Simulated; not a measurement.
# Be started on a B site in wurtzite BN, 96 atoms, charge −1

Computed with DFT, PBEsol, PAW, plane waves.

Input file:

```yaml
crystal:
  lattice:
    - [7.622990, 0.000000, 0.000000]
    - [0.000000, 8.802271, 0.000000]
    - [0.000000, 0.000000, 8.406582]
  atoms:
    - { symbol: B, position: [0.000720, 0.161457, 0.995631] }
    - { symbol: B, position: [0.999948, 0.164935, 0.501301] }
    - { symbol: B, position: [0.330879, 0.167889, 0.997843] }
    - { symbol: B, position: [0.340711, 0.160888, 0.500095] }
    - { symbol: B, position: [0.165053, 0.418700, 0.001524] }
    - { symbol: B, position: [0.166449, 0.418843, 0.497774] }
    - { symbol: B, position: [0.999358, 0.666128, 0.001516] }
    - { symbol: B, position: [0.999752, 0.665873, 0.499309] }
    - { symbol: B, position: [0.663198, 0.166339, 0.002107] }
    - { symbol: B, position: [0.668790, 0.166001, 0.501116] }
    - { symbol: B, position: [0.502110, 0.417406, 0.002142] }
    - { symbol: B, position: [0.335324, 0.668214, 0.997653] }
    - { symbol: B, position: [0.333400, 0.666749, 0.501099] }
    - { symbol: B, position: [0.169670, 0.918274, 0.999917] }
    - { symbol: B, position: [0.166253, 0.916210, 0.507957] }
    - { symbol: B, position: [0.831281, 0.414592, 0.998118] }
    - { symbol: B, position: [0.831643, 0.417344, 0.496140] }
    - { symbol: B, position: [0.665879, 0.667426, 0.002042] }
    - { symbol: B, position: [0.667434, 0.663252, 0.501130] }
    - { symbol: B, position: [0.505730, 0.918057, 0.999031] }
    - { symbol: B, position: [0.498379, 0.916263, 0.502922] }
    - { symbol: B, position: [0.830721, 0.913670, 0.000203] }
    - { symbol: B, position: [0.833126, 0.911437, 0.496530] }
    - { symbol: B, position: [0.169539, 0.083895, 0.251160] }
    - { symbol: B, position: [0.168261, 0.082904, 0.750194] }
    - { symbol: B, position: [0.999994, 0.336621, 0.249127] }
    - { symbol: B, position: [0.999982, 0.335875, 0.749662] }
    - { symbol: B, position: [0.497955, 0.084169, 0.252678] }
    - { symbol: B, position: [0.501673, 0.079796, 0.752628] }
    - { symbol: B, position: [0.338760, 0.333978, 0.251832] }
    - { symbol: B, position: [0.334068, 0.331439, 0.745139] }
    - { symbol: B, position: [0.166304, 0.590124, 0.252500] }
    - { symbol: B, position: [0.167055, 0.580667, 0.747304] }
    - { symbol: B, position: [0.000806, 0.833611, 0.245086] }
    - { symbol: B, position: [0.997956, 0.838331, 0.751023] }
    - { symbol: B, position: [0.832605, 0.082060, 0.249917] }
    - { symbol: B, position: [0.829785, 0.083135, 0.749354] }
    - { symbol: B, position: [0.666985, 0.330178, 0.250004] }
    - { symbol: B, position: [0.668040, 0.339232, 0.752190] }
    - { symbol: B, position: [0.499359, 0.584123, 0.251864] }
    - { symbol: B, position: [0.501193, 0.577594, 0.750844] }
    - { symbol: B, position: [0.336018, 0.831527, 0.250191] }
    - { symbol: B, position: [0.329648, 0.835088, 0.749664] }
    - { symbol: B, position: [0.835416, 0.587234, 0.253341] }
    - { symbol: B, position: [0.831788, 0.581555, 0.754351] }
    - { symbol: B, position: [0.669000, 0.836311, 0.249909] }
    - { symbol: B, position: [0.666732, 0.833094, 0.752442] }
    - { symbol: Be, position: [0.499343, 0.417228, 0.498130] }
    - { symbol: N, position: [0.001580, 0.167620, 0.188877] }
    - { symbol: N, position: [0.999163, 0.164772, 0.687980] }
    - { symbol: N, position: [0.337977, 0.167741, 0.183250] }
    - { symbol: N, position: [0.335215, 0.166414, 0.689623] }
    - { symbol: N, position: [0.165115, 0.414511, 0.185476] }
    - { symbol: N, position: [0.162331, 0.413410, 0.686711] }
    - { symbol: N, position: [0.002592, 0.670807, 0.183709] }
    - { symbol: N, position: [0.998576, 0.666142, 0.690211] }
    - { symbol: N, position: [0.665233, 0.168502, 0.185675] }
    - { symbol: N, position: [0.663694, 0.170297, 0.686189] }
    - { symbol: N, position: [0.499801, 0.413625, 0.183111] }
    - { symbol: N, position: [0.498541, 0.419052, 0.688886] }
    - { symbol: N, position: [0.331897, 0.666555, 0.187701] }
    - { symbol: N, position: [0.337141, 0.669545, 0.686010] }
    - { symbol: N, position: [0.168707, 0.916407, 0.187235] }
    - { symbol: N, position: [0.163755, 0.915957, 0.687468] }
    - { symbol: N, position: [0.832637, 0.414598, 0.193785] }
    - { symbol: N, position: [0.834285, 0.417953, 0.690337] }
    - { symbol: N, position: [0.664966, 0.663347, 0.186114] }
    - { symbol: N, position: [0.669149, 0.667100, 0.688312] }
    - { symbol: N, position: [0.501549, 0.913879, 0.182394] }
    - { symbol: N, position: [0.501977, 0.915674, 0.685833] }
    - { symbol: N, position: [0.834880, 0.917753, 0.188628] }
    - { symbol: N, position: [0.831118, 0.914334, 0.691453] }
    - { symbol: N, position: [0.163576, 0.083709, 0.438049] }
    - { symbol: N, position: [0.171310, 0.087784, 0.941835] }
    - { symbol: N, position: [0.999048, 0.333494, 0.437527] }
    - { symbol: N, position: [0.999636, 0.336335, 0.938884] }
    - { symbol: N, position: [0.503291, 0.084887, 0.436784] }
    - { symbol: N, position: [0.502971, 0.082624, 0.942078] }
    - { symbol: N, position: [0.329346, 0.333533, 0.434693] }
    - { symbol: N, position: [0.332518, 0.334403, 0.936453] }
    - { symbol: N, position: [0.166137, 0.583759, 0.435840] }
    - { symbol: N, position: [0.167968, 0.584548, 0.942256] }
    - { symbol: N, position: [0.999389, 0.835961, 0.436127] }
    - { symbol: N, position: [0.998752, 0.835744, 0.937657] }
    - { symbol: N, position: [0.835725, 0.079663, 0.433951] }
    - { symbol: N, position: [0.828963, 0.084101, 0.940910] }
    - { symbol: N, position: [0.660766, 0.334742, 0.439101] }
    - { symbol: N, position: [0.667082, 0.332604, 0.938437] }
    - { symbol: N, position: [0.501256, 0.586395, 0.439620] }
    - { symbol: N, position: [0.501962, 0.579972, 0.934517] }
    - { symbol: N, position: [0.334254, 0.834010, 0.442269] }
    - { symbol: N, position: [0.331907, 0.832527, 0.936860] }
    - { symbol: N, position: [0.827178, 0.585017, 0.435853] }
    - { symbol: N, position: [0.831554, 0.580677, 0.935062] }
    - { symbol: N, position: [0.669620, 0.831687, 0.438192] }
    - { symbol: N, position: [0.668484, 0.831311, 0.938020] }
  symmetry: { detect: false }
kpoints:
  mp_grid: { grid: [1, 1, 1], shift: [0.25, 0.25, 0.25] }
hamiltonian:
  xc: pbesol
total_charge: -1
scf:
  occupations: { method: fermi_dirac, width: 0.01 }
relax:
  f_tol: 0.03
  max_steps: 80
  escape_saddle: false
  adjacent_minimum: "off"
output:
  forces: true
  eigenvalues: true
  populations: true
  charged_corrections: { epsilon: 7 }
```

Command:

```sh
dft run in.yaml --threads 8 --pin off --max-ram 17100MiB --runs-dir r --events-out ev --progress --plain
```

Output (machine lines and repeated set-up lines are left out; […] marks rows cut from tables):

```
Pseudopotentials: kind: paw
Functional definition: PBEsol
  exchange = pbesol_x
  correlation = pbesol_c
Crystal: 96 atoms, lattice volume = 564.078 Å³
Basis set: ecut = 420 eV, 11009 PW (Γ), exchange–correlation on 108×120×120 points (8 copies of the dense FFT grid, shifted against one another)
Bands: 288, of which v1, the nominal top of the filled ones, is band 192 counted from 1 (191 counted from 0)
Symmetry: 1 space group operations
k-points: 1
Non-local potential: B, projectors of the file, l = 0: 2, l = 1: 2, l = 2: 1
Non-local potential: Be, projectors of the file, l = 0: 2, l = 1: 2, l = 2: 1
[…]
Initial density: superposition of atomic densities (neutral atoms scaled as one to the charged cell's electrons: chi_scale 0, normalization atom), corrected by the library's trained network
Initial wavefunctions: pseudopotential atomic-orbital guess
Functional: x = pbesol(κ = 0.804, μ = 0.12345679012345678), c = pbesol(β = 0.046)
SCF iter   1: F=—  HF=-25544.234600 eV  |F-HF|=—  |Δ(HF+E_count)|=         —  Δρ=1.44e-2  dr2=9.58e-1  ethr=1.77e-3  ⟨swp⟩=6.0  Hψ=1084  notcnv=0  defer=82
[…]
SCF iter   2: F=—  HF=-25543.931832 eV  |F-HF|=—  |Δ(HF+E_count)|=   3.03e-1  Δρ=3.20e-3  dr2=5.37e-2  ethr=2.49e-4  ⟨swp⟩=2.0  Hψ=482  notcnv=0  defer=90
[…]
SCF 1 converged in 6 iterations: F = -25543.917747 eV  dr2 = 5.82e-7
[…]
relax step   1: F+E_penalty+E_count = -25543.91774668 eV  Δ(F+E_penalty+E_count) = +0.000e0 eV  max|allowed force component| = 4.460e0 eV/Å  Δτ_max = 0.0000 Å  (6 SCF iters, dr2 threshold 2.25e-5 eV, accepted)
Initial density: handed on by an earlier stage of this run
Initial wavefunctions: those handed on with the density
[…]
[…]
SCF 2 converged in 5 iterations: F = -25546.061621 eV  dr2 = 6.31e-6
[…]
relax step   2: F+E_penalty+E_count = -25546.06162066 eV  Δ(F+E_penalty+E_count) = -2.144e0 eV  max|allowed force component| = 1.865e0 eV/Å  Δτ_max = 0.0784 Å  (5 SCF iters, dr2 threshold 1.00e-4 eV, accepted)
[…]
[…]
SCF 3 converged in 5 iterations: F = -25546.682424 eV  dr2 = 4.35e-6
relax step   3: F+E_penalty+E_count = -25546.68242406 eV  Δ(F+E_penalty+E_count) = -6.208e-1 eV  max|allowed force component| = 1.147e-1 eV/Å  Δτ_max = 0.0566 Å  (5 SCF iters, dr2 threshold 1.00e-4 eV, accepted)
[…]
preconditioner: auto → Resta (q_TF=auto, 2.559 Å⁻¹)  ε∞=4.0  [insulator: Δε(μ)=6.085 eV  Ē_g=17.550 eV  σ=0.010 eV  W_gap=1.00  n_scr=154 (ndim 8)  ℏωp=30.6 eV  f_vac=0.000  D(μ)=0.00/eV (n_scr^D=0)  ε∞_Penn≈4.0]
[…]
SCF 4 converged in 5 iterations: F = -25546.685164 eV  dr2 = 2.46e-8
relax step   4: F+E_penalty+E_count = -25546.68516406 eV  Δ(F+E_penalty+E_count) = -2.740e-3 eV  max|allowed force component| = 3.844e-2 eV/Å  Δτ_max = 0.0068 Å  (5 SCF iters, accepted)
[…]
preconditioner: auto → Resta (q_TF=auto, 2.559 Å⁻¹)  ε∞=4.0  [insulator: Δε(μ)=6.082 eV  Ē_g=17.550 eV  σ=0.010 eV  W_gap=1.00  n_scr=154 (ndim 8)  ℏωp=30.6 eV  f_vac=0.000  D(μ)=0.00/eV (n_scr^D=0)  ε∞_Penn≈4.0]
[…]
SCF iter   3: F=—  HF=-25546.685261 eV  |F-HF|=—  |Δ(HF+E_count)|=   1.93e-6  Δρ=1.14e-5  dr2=4.79e-7  ethr=1.90e-9  ⟨swp⟩=2.0  Hψ=296  notcnv=0  defer=46
SCF iter   4: F=-25546.685261 eV  HF=-25546.685261 eV  |F-HF|=7.01e-9  |Δ(HF+E_count)|=   1.13e-7  Δρ=2.22e-6  dr2=2.32e-8  ethr=2.60e-11  ⟨swp⟩=9.0  Hψ=1209  notcnv=0
SCF 5 converged in 4 iterations: F = -25546.685261 eV  dr2 = 2.32e-8
relax step   5: F+E_penalty+E_count = -25546.68526129 eV  Δ(F+E_penalty+E_count) = -9.723e-5 eV  max|allowed force component| = 2.056e-3 eV/Å  Δτ_max = 0.0018 Å  (4 SCF iters, accepted)
SCF converged after 4 iterations
Free energy (F): -25546.685261 eV
Harris-Foulkes:  -25546.685261 eV  (|F-HF|=7.01e-9)
Internal energy: -25546.685261 eV  (E = F + TS)
E sigma→0 (E₀):  -25546.685261 eV
Fermi energy:    14.186326 eV
--- Per-component energies (eV) ---
  E_band       = 1265.954021
  E_kinetic    = 8902.235693
  E_local      = -8441.727861  (includes V_loc(G=0)·N_el)
  E_nonlocal   = 2724.939073
  E_hartree    = 2363.893078
  E_xc         = -4455.376504
  E_vxc        = -5561.123469  (∫ρ·V_xc dr)
  E_paw        = -9516.157014  (= ΣΔE_a)
  E_vpaw       = -1086.160011  (= ΣTr[D̂ρ^β])
  E_aug_tail   = 0.004762  (compensation charges beyond the density's cutoff)
  E_ewald      = -17126.546177
  E_core_change = 2.049689  (= ΣΔE_core)
  E_smearing   = -0.000000  (= −TS)
  E_closure    = 0.000000  (closes the sum)
  E_deformation_potential = -20.889454  (in the stress; not in F)
  Σ components = -25546.685261   (vs F -25546.685261, Δ=0.00e0)
--- Forces (eV/Å), atoms counted from 1 ---
  atom   1  B      0.00001679    -0.00036134     0.00046969
  atom   2  B     -0.00001680    -0.00051470    -0.00099441
  atom   3  B      0.00038855    -0.00057849    -0.00072400
  atom   4  B     -0.00011115     0.00014529    -0.00042822
  atom   5  B      0.00057736     0.00042907    -0.00065004
  atom   6  B      0.00020026     0.00034786    -0.00053914
  atom   7  B     -0.00003294     0.00082882     0.00129077
[…]
  atom  91  N      0.00029107    -0.00109437     0.00034600
  atom  92  N     -0.00030878    -0.00026475     0.00034335
  atom  93  N     -0.00109414    -0.00080361     0.00035519
  atom  94  N     -0.00008482    -0.00013184     0.00028916
  atom  95  N     -0.00021773    -0.00103610     0.00036249
  atom  96  N      0.00018721    -0.00023074     0.00033156
  max |Σ_I F_I| component: 1.16e-5 eV/Å
--- Charged-cell corrections in eV (Makov–Payne, q = -1.000 e, ε = 7.000) ---
  F (periodic)     = -25546.685261  (uncorrected; the corrections below are reported, never added to it)
  E_corr1          = +0.351259  (monopole, q²α_M/2εL)
  F Makov-Payne    = -25546.334002  (F + E_corr1; no measured alignment; for a localised charge, not one spread in a band: unchecked)
--- Band table (eV) ---
  k-point 0: bands = ["-8.8816", "-8.2081", "-8.1228", "-7.9673", "-7.4610", "-7.3300", "-7.2127", "-6.9134", "-6.7323", "-6.5846", "-6.3240", "-6.2279", "-6.1201", "-6.0849", "-5.9007", "-5.7705", "-5.6559", "-5.4574", "-5.3464", "-5.2788", "-5.1704", "-5.1109", "-5.0145", "-4.8985", "-4.7746", "-4.6241", "-4.5914", "-4.5656", "-4.4666", "-4.4471", "-4.4305", "-4.3487", "-4.2151", "-4.1486", "-4. …
--- Relaxed structure (5 steps of the walk, 5 accepted, 0 SCFs on fresh bases) ---
  F+E_penalty+E_count = -25546.68526129 eV   max|allowed force component| = 2.056e-3 eV/Å
  atoms:
    - { symbol: B, position: [0.00012042834402965358, 0.16682006313304343, 1.000318885385046] }
    - { symbol: B, position: [1.000115696497569, 0.16680672624828152, 0.4997131423986976] }
    - { symbol: B, position: [0.33328191833677395, 0.16667863293116203, 1.0009071157467861] }
    - { symbol: B, position: [0.3319877546307563, 0.1677824908580392, 0.49907336497867205] }
    - { symbol: B, position: [0.1667193327612094, 0.416472286514656, 0.0008999959191526516] }
    - { symbol: B, position: [0.16767949947956912, 0.414821108858681, 0.49909454568681627] }
    - { symbol: B, position: [1.0001256725040792, 0.6662890495676568, 3.9702181156262375e-5] }
    - { symbol: B, position: [1.0001185609173169, 0.6655958320712562, 0.4995959935962297] }
    - { symbol: B, position: [0.6669637243398926, 0.16667619762154576, 0.0009160152236010601] }
    - { symbol: B, position: [0.6682643235071923, 0.1677907674196621, 0.49906236452959024] }
    - { symbol: B, position: [0.500119814004293, 0.41667187990809473, 0.0026975468236565656] }
    - { symbol: B, position: [0.3334961601859259, 0.6668434964818005, 1.0008285311304512] }
    - { symbol: B, position: [0.33524223789096885, 0.6674712312780996, 0.49901483744610775] }
    - { symbol: B, position: [0.16672225952659886, 0.9167124930832156, 1.000034361759697] }
    - { symbol: B, position: [0.1661340078086558, 0.9166847154447729, 0.4998631915216432] }
    - { symbol: B, position: [0.833526173642923, 0.4164687191948298, 1.0009034977817062] }
    - { symbol: B, position: [0.8325598297493498, 0.4147604522800119, 0.4990739401945005] }
    - { symbol: B, position: [0.6667585376800921, 0.6668454177358988, 0.0008274413993214806] }
    - { symbol: B, position: [0.6650570785562139, 0.6674705615110893, 0.4990217608584931] }
    - { symbol: B, position: [0.5001235763547764, 0.9169311402871845, 1.0001692613802087] }
    - { symbol: B, position: [0.5001255358948518, 0.9176912456321299, 0.49965288808994035] }
    - { symbol: B, position: [0.8335213435313517, 0.9167140188662052, 3.8438928040888116e-5] }
    - { symbol: B, position: [0.8340980873990038, 0.9166970928246324, 0.4998654279088169] }
    - { symbol: B, position: [0.16657062505568673, 0.0831165285241081, 0.25058185915224784] }
    - { symbol: B, position: [0.16703334607132558, 0.08370029897634251, 0.7499469876613427] }
    - { symbol: B, position: [1.0000428525408678, 0.33389069030088003, 0.25094626369480016] }
    - { symbol: B, position: [1.0000639614947835, 0.33381859093270966, 0.7499451918206931] }
    - { symbol: B, position: [0.5000493792623802, 0.08344539339340948, 0.2505676050114894] }
    - { symbol: B, position: [0.500067894731287, 0.08379037133126462, 0.749606042283451] }
    - { symbol: B, position: [0.33195840051965736, 0.33259696670269184, 0.25237512293409053] }
    - { symbol: B, position: [0.335167275097941, 0.33431044818556893, 0.7516809538558353] }
    - { symbol: B, position: [0.16692836268616917, 0.5832005870934803, 0.25052899832436043] }
    - { symbol: B, position: [0.16719213885970405, 0.5830031896541639, 0.7494954503745591] }
    - { symbol: B, position: [6.169134847731252e-5, 0.8329150421087733, 0.25016209767061] }
    - { symbol: B, position: [1.0000651670676985, 0.8330876273360732, 0.7498189242017704] }
    - { symbol: B, position: [0.8335488259886669, 0.08311971492018307, 0.2505890073913446] }
    - { symbol: B, position: [0.8330938761829682, 0.08369492441328338, 0.7499480874084263] }
    - { symbol: B, position: [0.6681453942873586, 0.33258880941027136, 0.25238584430199346] }
    - { symbol: B, position: [0.6649754262431224, 0.33429468328214906, 0.7516935856613992] }
    - { symbol: B, position: [0.5000621933509515, 0.5849867961020951, 0.252288905698042] }
    - { symbol: B, position: [0.5000762900135179, 0.581553233842256, 0.7515681693313341] }
    - { symbol: B, position: [0.33302596508456056, 0.8334876327416727, 0.25048910436703214] }
    - { symbol: B, position: [0.33349713048858703, 0.832921522582742, 0.7498033802505337] }
    - { symbol: B, position: [0.8332018574720655, 0.5832110438459832, 0.2505274479147486] }
    - { symbol: B, position: [0.8329696603912478, 0.5830063665377098, 0.7494953165216596] }
    - { symbol: B, position: [0.6670958075627978, 0.8334977390625701, 0.25049535682320634] }
    - { symbol: B, position: [0.6666386936185624, 0.8329258450963684, 0.7498066849146824] }
    - { symbol: Be, position: [0.5000850906916386, 0.41678835165583344, 0.5004106253112705] }
    - { symbol: N, position: [0.00010546772087753243, 0.16676475443779945, 0.18748362600543575] }
    - { symbol: N, position: [1.0001241595533512, 0.16673588316216642, 0.6874132707471344] }
    - { symbol: N, position: [0.3332271076802442, 0.16575851227996485, 0.1871372673227183] }
    - { symbol: N, position: [0.3333453115079975, 0.16680990468591564, 0.6876611691492754] }
    - { symbol: N, position: [0.1661651307523011, 0.4169793403889768, 0.18708212965018828] }
    - { symbol: N, position: [0.16705814851332337, 0.41655312784320025, 0.6877352680935542] }
    - { symbol: N, position: [0.00012313634120665238, 0.666677028573083, 0.1872092381790466] }
    - { symbol: N, position: [1.0001270435918896, 0.6665365163799615, 0.6871724490587071] }
    - { symbol: N, position: [0.6669912160052012, 0.16575297399634434, 0.18714248883168397] }
    - { symbol: N, position: [0.666901612258621, 0.16679961275106195, 0.6876549949374442] }
    - { symbol: N, position: [0.5001089758793125, 0.41672783519025214, 0.18923187757150348] }
    - { symbol: N, position: [0.5001237874899829, 0.4167150232760626, 0.6976315292622547] }
    - { symbol: N, position: [0.3326894051447916, 0.6673277397470447, 0.18706490437694773] }
    - { symbol: N, position: [0.33366284545445624, 0.6667456385818935, 0.6875840403620541] }
    - { symbol: N, position: [0.16642059087614033, 0.9166350455271589, 0.1871150892439245] }
    - { symbol: N, position: [0.16661345702161187, 0.9166311082400221, 0.6874515735430425] }
    - { symbol: N, position: [0.8340535391916069, 0.41699409132051296, 0.18708360556359666] }
    - { symbol: N, position: [0.8331889291784607, 0.41654184643816444, 0.6877446654188198] }
    - { symbol: N, position: [0.667545659269429, 0.667327795359706, 0.1870726415237625] }
    - { symbol: N, position: [0.6665971738338113, 0.6667542187653416, 0.6875824878723324] }
    - { symbol: N, position: [0.500113785505167, 0.916556112180855, 0.18737049613022172] }
    - { symbol: N, position: [0.5001211888401463, 0.9167554183060976, 0.6872415450807174] }
    - { symbol: N, position: [0.8338110283556196, 0.916634232307418, 0.187118659154003] }
    - { symbol: N, position: [0.8336265624342223, 0.9166333194910019, 0.6874538909655582] }
    - { symbol: N, position: [0.16536140684973893, 0.0816874242472255, 0.43751077982991293] }
    - { symbol: N, position: [0.16651364237503402, 0.08320846153006164, 0.9374298241381328] }
    - { symbol: N, position: [1.0000117723363284, 0.33356766128444915, 0.4377511160949245] }
    - { symbol: N, position: [1.0000548178681237, 0.3332275715017484, 0.9375187914511208] }
    - { symbol: N, position: [0.5000382081214668, 0.08370665260572961, 0.43719030333141634] }
    - { symbol: N, position: [0.5000524842460096, 0.08342260658431642, 0.937364128042214] }
    - { symbol: N, position: [0.32425644999415904, 0.3284042720800584, 0.43423067060807885] }
    - { symbol: N, position: [0.33260742176027575, 0.3328846376674878, 0.9397860834161903] }
    - { symbol: N, position: [0.16704214424059288, 0.5832116549687846, 0.43711134188237505] }
    - { symbol: N, position: [0.16679647523131738, 0.5832978665854733, 0.937273876474678] }
    - { symbol: N, position: [1.0000580572326352, 0.8323495717233033, 0.43725071782529956] }
    - { symbol: N, position: [1.0000530693349061, 0.8331493600174108, 0.937224965823236] }
    - { symbol: N, position: [0.8347458145337097, 0.08170176989966126, 0.4375142467146974] }
    - { symbol: N, position: [0.833592469749279, 0.08320797432599647, 0.9374336556632528] }
    - { symbol: N, position: [0.6758564922432084, 0.3283825604133499, 0.43422005749514414] }
    - { symbol: N, position: [0.6675061747900515, 0.3328685088168383, 0.9398026385343202] }
    - { symbol: N, position: [0.5000855184490716, 0.5933607481426484, 0.4341635071951884] }
    - { symbol: N, position: [0.5000582893265848, 0.5842539243922019, 0.9397233731909895] }
    - { symbol: N, position: [0.3321217172757105, 0.8352680057114844, 0.4374114490807211] }
    - { symbol: N, position: [0.3333303287843327, 0.833602628583907, 0.9373292828888037] }
    - { symbol: N, position: [0.8330959106511417, 0.5832354664092166, 0.43711069888008325] }
    - { symbol: N, position: [0.8333200766090135, 0.5832963410843798, 0.9372743585601925] }
    - { symbol: N, position: [0.6679877679289633, 0.8353009936930536, 0.43740938606968605] }
    - { symbol: N, position: [0.6667743680131607, 0.8336062407166748, 0.9373335750161621] }
--- Löwdin populations: 96 sites ---
  site symbol       q [e]
     0      B      2.7045
     1      B      2.7031
[…]
    94      N      5.2828
    95      N      5.2813
  spilling = 0.004143 (of n_electrons = 384.000000)
```

Total energies depend on the potentials used, so only differences within one code and one set of settings carry meaning.

One k point and one spin start were run, so the state needn't be the lowest, and an added charge can sit in a band of the host.

Time: 40 s of wall time on 8 threads of a Neoverse-V2 processor, on a host shared with other runs; peak host memory 1.2 GiB.
